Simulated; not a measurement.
# What a trial cell of BiS2 relaxes into

Theory: DFT PBE, scalar-relativistic, plane waves, PAW. Cutoff 420 eV, Γ-centred k mesh, Gaussian smearing, no spin polarisation in the final step.

The start is a random cell of BiS2 with space group Fddd (No. 70), drawn with lower limits on the distances.

```yaml
crystal:
  lattice:
    - [0.00000, 4.53020, 5.05109]
    - [3.89368, 0.00000, 5.05109]
    - [3.89368, 4.53020, 0.00000]
  atoms:
    - { symbol: Bi, position: [0.50000, 0.50000, 0.50000] }
    - { symbol: Bi, position: [0.75000, 0.75000, 0.75000] }
    - { symbol: S, position: [0.75000, 0.25000, 0.25000] }
    - { symbol: S, position: [0.25000, 0.75000, 0.75000] }
    - { symbol: S, position: [0.00000, 0.50000, 0.50000] }
    - { symbol: S, position: [0.50000, 0.00000, 0.00000] }
```

Cell and atoms relax at zero pressure; the relaxation can't lower the symmetry of the start. After a coarse first stage the cell is made exact in the group found at 0.06 Å.

The zero of energy is the elements' standard structures at the same level; no fitted shifts are applied.

Task: Describe the relaxed structure.

Result: It ends in I4_1/amd (No. 141). The result has the anatase structure. Conventional cell: a = 5.258 Å, c = 13.948 Å. Bi is coordinated by 6 S at 2.73–2.74 Å; S is coordinated by 3 Bi at 2.73–2.74 Å and 2 S at 3.30 Å.

```
Bi S
1.0
    -2.62912    2.62912    6.97389
     2.62912   -2.62912    6.97389
     2.62912    2.62912   -6.97389
Bi S
2 4
Direct
  0.50000 0.50000 0.00000
  0.25000 0.75000 0.50000
  0.69627 0.69627 0.00000
  0.30373 0.30373 0.00000
  0.44627 0.94627 0.50000
  0.05373 0.55373 0.50000
```

Task: What are its volume, energy, density and gap?

Result: The volume per atom is 32.14 Å³ and the density is 4.70 g/cm³. The energy over the elements is 0.09 eV/atom. The gap on the 10×10×10 mesh is 0 eV (a metal).

The final run used a 10×10×10 mesh on its 6-atom cell and 0.10 eV smearing. The k mesh leaves about 4 meV/atom of noise in metals. Spin–orbit coupling is left out. A structure relaxed within its symmetry needn't be a true minimum.

Cost: 2 runs of about 5.9 core-minutes in all, on Arm Neoverse V2 (shared hosts).